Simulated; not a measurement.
# What a trial cell of GaIrO₄ relaxes into

Computed with an electronic-structure code, DFT PBE, scalar-relativistic, plane waves, PAW.

The start puts GaIrO₄ on the zircon structure type (I4_1/amd, No. 141), with Ga in place of Zr, Ir in place of Si, at a guessed volume.

Input of the last, converged step (default PAW datasets):

```yaml
crystal:
  lattice:
    - [-3.1895191693, 3.1895191693, 3.4142845547]
    - [3.1895191693, -3.1895191693, 3.4142845547]
    - [3.1895191693, 3.1895191693, -3.4142845547]
  atoms:
    - { symbol: Ga, position: [0.75, 0.25, 0.5] }
    - { symbol: Ga, position: [0.0, 0.0, 0.0] }
    - { symbol: Ir, position: [0.25, 0.75, 0.5], spin: 0.46 }
    - { symbol: Ir, position: [0.5, 0.5, 0.0], spin: 0.46 }
    - { symbol: O, position: [0.1035618651, 0.2922901559, 0.8112717092], spin: 0.15 }
    - { symbol: O, position: [0.0422901559, 0.7310184466, 0.6887282908], spin: 0.15 }
    - { symbol: O, position: [0.4810184466, 0.2922901559, 0.1887282908], spin: 0.15 }
    - { symbol: O, position: [0.0422901559, 0.3535618651, 0.3112717092], spin: 0.15 }
    - { symbol: O, position: [0.6464381349, 0.9577098441, 0.6887282908], spin: 0.15 }
    - { symbol: O, position: [0.7077098441, 0.8964381349, 0.1887282908], spin: 0.15 }
    - { symbol: O, position: [0.2689815534, 0.9577098441, 0.3112717092], spin: 0.15 }
    - { symbol: O, position: [0.7077098441, 0.5189815534, 0.8112717092], spin: 0.15 }
basis:
  ecutwfc: 420
kpoints:
  mp_grid: { grid: [8, 8, 8] }
hamiltonian:
  xc: pbe
scf:
  occupations: { method: gaussian, width: 0.1 }
output:
  forces: true
  stress: true
  eigenvalues: true
  populations: true
magnetization:
  spin_polarized: true
relax:
  adjacent_minimum: "off"
  f_tol: 0.01
  max_steps: 80
  cell: { stress_tol: 0.05 }
```

Launched as:

```bash
dft run input.yaml --threads 1 --pin off --max-ram 2560MiB --backend cpu --events-out ev --progress --plain --runs-dir out
```

Time: 84 s on 1 thread of AMD EPYC 9R45 96-Core Processor (Zen 5) (shared host), peak memory 1.1 GiB.

End of the output:

```
--- Stress (GPa, compression-positive) ---
       -0.009826       0.000000       0.000000
        0.000000      -0.009826       0.000000
        0.000000       0.000000       0.014680
  P = ⅓ Tr σ = -0.0017 GPa (-0.017 kbar)
  k-point 0 ↑: bands = ["-84.2773", "-84.2769", "-41.3676", "-41.3640", "-41.0837", "-41.0837", "-41.0761", "-41.0761", "-10.3771", "-9.0510", "-8.8193", "-8.8193", "-8.7688", "-8.7459", "-8.4402", "-8.4402", "-4.4750", "-4.3968", "-4.3968", "-4.3234", "-4.2750", "-4.2587", "-4.2447", "-4.2447", "-4.2288", "-4.1638", "0.6497", "1.2243", "2.5624", "2.5624", "2.7718", "3.6463", "3.8423", "3.8423", "4.7022", "4.9615", "4.9615", "5.2087", "5.3569", "5.3569", "5.3805", "5.5201", "5.5611", "6.3977", "7.5132", "7.5597", "7.6055", "7.6055", "7.7589", "7.8970", "7.8970", "8.2424", "8.8427", "9.2678", "9.3183", "10.6925", "11.7039", "11.7039", "11.7052", "12.3884", "12.3884", "15.2592", "16.5112", "16.7565", "18.3530", "18.3530", "19.3135", "19.3135"]
  k-point 1 ↑: bands = ["-84.2773", "-84.2769", "-41.3675", "-41.3641", "-41.0835", "-41.0835", "-41.0764", "-41.0764", "-10.3297", "-9.0796", "-8.8415", "-8.8339", "-8.7533", "-8.7397", "-8.4649", "-8.4491", "-4.4652", "-4.3957", "-4.3940", "-4.3211", "-4.2768", "-4.2597", "-4.2507", "-4.2457", "-4.2296", "-4.1569", "0.7658", "1.2833", "2.5032", "2.6062", "2.8359", "3.7457", "3.7552", "3.8622", "4.4448", "4.6940", "4.7823", "4.8705", "5.4319", "5.5152", "5.6445", "5.7416", "5.8800", "6.1608", "7.1425", "7.4632", "7.6260", "7.6900", "7.7840", "7.8394", "8.0801", "8.3824", "8.8820", "9.2946", "9.3384", "10.6095", "11.6230", "11.6846", "11.7375", "12.3742", "12.6108", "15.3095", "16.4717", "16.8956", "18.0095", "18.4925", "19.1768", "19.3787"]
  k-point 2 ↑: bands = ["-84.2773", "-84.2770", "-41.3671", "-41.3645", "-41.0827", "-41.0826", "-41.0773", "-41.0772", "-10.1926", "-9.2108", "-8.8475", "-8.8459", "-8.7731", "-8.6862", "-8.5319", "-8.4750", "-4.4411", "-4.3933", "-4.3854", "-4.3149", "-4.2902", "-4.2817", "-4.2480", "-4.2327", "-4.2295", "-4.1503", "1.0946", "1.4453", "2.3611", "2.7377", "3.0226", "3.4208", "3.8584", "3.9871", "4.1516", "4.3680", "4.4909", "4.5277", "5.3052", "5.6504", "5.9479", "5.9736", "5.9847", "6.3686", "6.8378", "7.2351", "7.3198", "7.5631", "7.7388", "7.8197", "8.5648", "8.7151", "9.0097", "9.3279", "9.3873", "10.3801", "11.4222", "11.5523", "11.8325", "12.3283", "13.2378", "15.4261", "16.3832", "17.2685", "17.2932", "18.8236", "18.9193", "19.5877"]
  k-point 58 ↓: bands = ["-83.9293", "-83.9293", "-41.1674", "-41.1674", "-40.5426", "-40.5426", "-40.5328", "-40.5328", "-9.3605", "-9.3605", "-8.7665", "-8.7665", "-8.6727", "-8.6727", "-8.1096", "-8.1096", "-4.4295", "-4.4295", "-4.3950", "-4.3950", "-4.2941", "-4.2941", "-4.2378", "-4.2378", "-4.2236", "-4.2236", "2.2869", "2.2869", "2.4034", "2.4034", "3.5245", "3.5245", "3.8691", "3.8691", "4.0079", "4.0079", "5.5082", "5.5082", "5.6418", "5.6418", "5.8292", "5.8292", "6.7562", "6.7562", "7.0344", "7.0344", "7.7411", "7.7411", "7.8603", "7.8603", "9.0234", "9.0234", "10.2504", "10.2504", "10.4145", "10.4145", "11.0705", "11.0705", "12.4632", "12.4632", "14.2918", "14.2918", "17.2972", "17.2972", "18.0526", "18.0526", "18.9338", "18.9338"]
--- Relaxed structure (2 steps of the walk, 2 accepted, 1 SCFs on fresh bases) ---
  F+E_penalty+E_count = -35964.49723408 eV   max|allowed force component| = 9.423e-3 eV/Å   (the final SCF, on the basis selected at the relaxed cell)
  cell:  # Å, volume = 138.9393 Å³
    - [-3.188482, 3.188482, 3.416624]
    - [3.188482, -3.188482, 3.416624]
    - [3.188482, 3.188482, -3.416624]
  atoms:
    - { symbol: Ga, position: [0.750000, 0.25, 0.5] }
    - { symbol: Ga, position: [0.000000, 0.000000, 0.000000] }
    - { symbol: Ir, position: [0.25, 0.750000, 0.5] }
    - { symbol: Ir, position: [0.500000, 0.500000, 0.000000] }
    - { symbol: O, position: [0.103639, 0.292291, 0.811347] }
    - { symbol: O, position: [0.042291, 0.730944, 0.688653] }
    - { symbol: O, position: [0.480944, 0.292291, 0.188653] }
    - { symbol: O, position: [0.042291, 0.353639, 0.311347] }
    - { symbol: O, position: [0.646361, 0.957709, 0.688653] }
    - { symbol: O, position: [0.707709, 0.896361, 0.188653] }
    - { symbol: O, position: [0.269056, 0.957709, 0.311347] }
    - { symbol: O, position: [0.707709, 0.519056, 0.811347] }
--- Löwdin populations: 12 sites ---
  site symbol q [e]    m [muB]
     0     Ga     12.0912    -0.0057
     1     Ga     12.0912    -0.0057
     2     Ir     15.4573     0.6281
     3     Ir     15.4573     0.6281
     4      O      6.5534     0.1660
     5      O      6.5534     0.1660
     6      O      6.5534     0.1660
     7      O      6.5534     0.1660
     8      O      6.5534     0.1660
     9      O      6.5534     0.1660
    10      O      6.5534     0.1660
    11      O      6.5534     0.1660
  spilling = 0.004402 (of n_electrons = 108.000000)
```

Absolute energies hang on the potentials; compare differences alone.

The result has space group I4_1/amd (No. 141). Ga has 4 O at 2.01 Å and 4 O at 2.33 Å; Ir has 4 O at 1.86 Å; O has 1 Ir at 1.86 Å, 1 Ga at 2.01 Å, 1 Ga at 2.33 Å and 2 O at 2.41–2.42 Å (next O at 2.87 Å).

Against the elements it lies at -0.67 eV/atom. Formation energies are uncorrected and refer to the elements' standard structures at the same level (O₂ as a molecule).

The k mesh leaves about 4 meV/atom of noise in metals. Spin–orbit coupling is left out.

A structure relaxed within its symmetry needn't be a true minimum.